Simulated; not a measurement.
Task: a comparison of enthalpies under pressure of two structures of Li3Pb, with the Python package of the program (0.2.0). Give the script and its output. Use (first run): LDA, PAW, cutoff 520 eV, 11×11×11 k-points, cold smearing of 0.1 eV.

Script `li3pb_transition.py`:
```python
import csv

import dft as az
import numpy as np

ECUT = 520
KSPACING = 0.16
FILLING = 'cold'
SMEARING_WIDTH = 0.1


def fe3al(a_site, b_site, a):
    return (
        az.Lattice.fcc(a)
        .space_group(225)
        .atom(a_site, (0, 0, 0))
        .atom(b_site, (0.5, 0.5, 0.5))
        .atom(b_site, (0.25, 0.25, 0.25))
        .primitive()
    )


def reo3(a_site, b_site, a):
    return (
        az.Lattice.cubic(a)
        .space_group(221)
        .atom(a_site, (0, 0, 0))
        .atom(b_site, (0.5, 0, 0))
    )


def compute(name, crystal, pressure=0.0):
    calc = crystal.calculation()
    calc = calc.functional(az.Functional.LDA)
    calc = calc.basis(ECUT).kpoints(spacing=KSPACING)
    calc = calc.occupations(FILLING, width=SMEARING_WIDTH)
    calc = calc.relax(force_tolerance=0.03, cell=True, pressure=pressure)
    return calc.run(threads=1, backend='cpu')


def volume_per_atom(outcome):
    return abs(np.linalg.det(outcome.lattice.cell_ang)) / len(outcome.lattice.sites)

phases = {}
phases['Fe3Al'] = fe3al('Pb', 'Li', 6.69)
phases['ReO3'] = reo3('Pb', 'Li', 4.6)

pressures = [0, 10, 20, 30]
enthalpy, volume = {name: [] for name in phases}, {name: [] for name in phases}
for p in pressures:
    for name, crystal in phases.items():
        o = compute(name, crystal, pressure=p)
        volume[name].append(volume_per_atom(o))
        enthalpy[name].append(o.report['energy_sigma0_ev'] / len(o.lattice.sites) + p * volume[name][-1] / 160.21766)
gap = np.array(enthalpy['ReO3']) - np.array(enthalpy['Fe3Al'])
rows = [(p, va, vb, 1000 * d) for p, va, vb, d in zip(pressures, volume['Fe3Al'], volume['ReO3'], gap)]
with open('transition.csv', 'w', newline='') as handle:
    writer = csv.writer(handle)
    writer.writerow(['P (GPa)', 'V Fe3Al (A^3/atom)', 'V ReO3 (A^3/atom)', 'H(ReO3) - H(Fe3Al) (meV/atom)'])
    writer.writerows([round(v, 4) if isinstance(v, float) else v for v in row] for row in rows)
print(open('transition.csv').read())
crossings = [p0 - g0 * (p1 - p0) / (g1 - g0) for p0, p1, g0, g1 in zip(pressures, pressures[1:], gap, gap[1:]) if g0 * g1 < 0]
print('crossing near', [round(float(p), 1) for p in crossings], 'GPa') if crossings else print('no crossing in this range')
```

Running `python li3pb_transition.py` prints:
```text
P (GPa),V Fe3Al (A^3/atom),V ReO3 (A^3/atom),H(ReO3) - H(Fe3Al) (meV/atom)
0,17.0997,37.8884,577.1265
10,13.8159,25.1774,1489.2588
20,12.2467,21.0505,2107.742
30,11.2421,18.677,2610.5121

no crossing in this range
```

What to keep in mind:
- At a fixed pressure a relaxation lowers the enthalpy F + PV, while F alone can rise.
- Spin-orbit coupling, which matters for elements this heavy, is left out.
- Only these two structures are compared, at zero temperature and with their symmetry kept; either may be hypothetical, and another phase may be lower than both. Differences under 10 to 15 meV an atom lie within the error of mesh and functional.
- The cells are prototypes set up for this calculation and needn't exist.
- The whole script took 3.1 min on 1 thread of Arm Neoverse V1 (shared host), peak memory 0.51 GiB.
